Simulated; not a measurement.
**Slab of rocksalt NbN (100), 3 layers**

The slab is cut from the rocksalt crystal, which needn't be the stable phase, as relaxed on PAW files (10.73 Å³/atom), with 16 Å of vacuum and a dipole correction:

```yaml
crystal:
  lattice:
    - [3.11967, 0.00000, 0.00000]
    - [0.00000, 3.11967, 0.00000]
    - [0.00000, 0.00000, 20.41190]
  atoms:
    - { symbol: Nb, position: [0.25000, 0.25000, 0.39193] }
    - { symbol: N, position: [0.75000, 0.75000, 0.39193] }
    - { symbol: Nb, position: [0.75000, 0.75000, 0.50000] }
    - { symbol: N, position: [0.25000, 0.25000, 0.50000] }
    - { symbol: Nb, position: [0.25000, 0.25000, 0.60807] }
    - { symbol: N, position: [0.75000, 0.75000, 0.60807] }
```

Computed with an electronic-structure code; functional r²SCAN, scalar-relativistic. Settings: a Γ-centred 11×11×1 k mesh, Fermi–Dirac smearing of 0.1 eV, no spin polarisation. Methods: LAPW: all electrons, basis error target 1 meV/atom; PAW: frozen-core files, cutoff 500 eV.

The bulk energy comes from a cell in the slab's orientation on a 11×11×8 mesh. The surface energy is (E(slab) − N·E(bulk))/2A at zero smearing, the mean of both faces; thin slabs carry quantum-size effects.

The PAW files were made under PBE.

As cut, the LAPW slab lies 2.190 eV above 6 atoms of bulk. What surface energy is that?

Over two faces of 9.73 Å² it is 112.5 meV/Å², and times 16.02 J/m² per eV/Å² that gives γ = 1.803 J/m².

What do relaxation and the other method give, and what work function comes out?



| method | γ as cut (J/m²) | γ relaxed (J/m²) | Φ as cut (eV) | Φ relaxed (eV) |
| --- | --- | --- | --- | --- |
| LAPW | 1.803 | 1.483 | 3.36 | 3.13 |
| PAW | 1.802 | 1.482 | 3.36 | 3.13 |

How do the spacings between the planes relax?

From the bottom face up: d12 -0.5 % of 2.206 Å, d23 -0.5 % of 2.206 Å. The outer plane rumples by 0.265 Å.

What changes if the vacuum is set to 13 Å?

LAPW then gives: no gap, work function 3.13 eV; PAW: no gap, work function 3.13 eV. The program warns that the vacuum is too thin.

A 3d core hole is made on one atom of each kind in every 1×1 cell (PAW hole dataset, neutral cell, valence without spin). What does it cost by layer?

layer 1 205.83 eV, layer 2 205.30 eV. Shifts between layers mean more than the absolute values, and a whole layer of holes screens otherwise than one hole.

Timing: 9 timed runs behind this (inputs of 4 to 6 atoms) took 8.9 s to 3.7 min of wall time each (median 41 s), on 2 threads of Arm Neoverse V2. Launch command: `dft run input.yaml --threads 2 --pin off --max-ram 4096MiB --backend cpu --events-out ev --progress --plain --runs-dir out`. The hosts were shared, so the times are rough. The program was a development build.
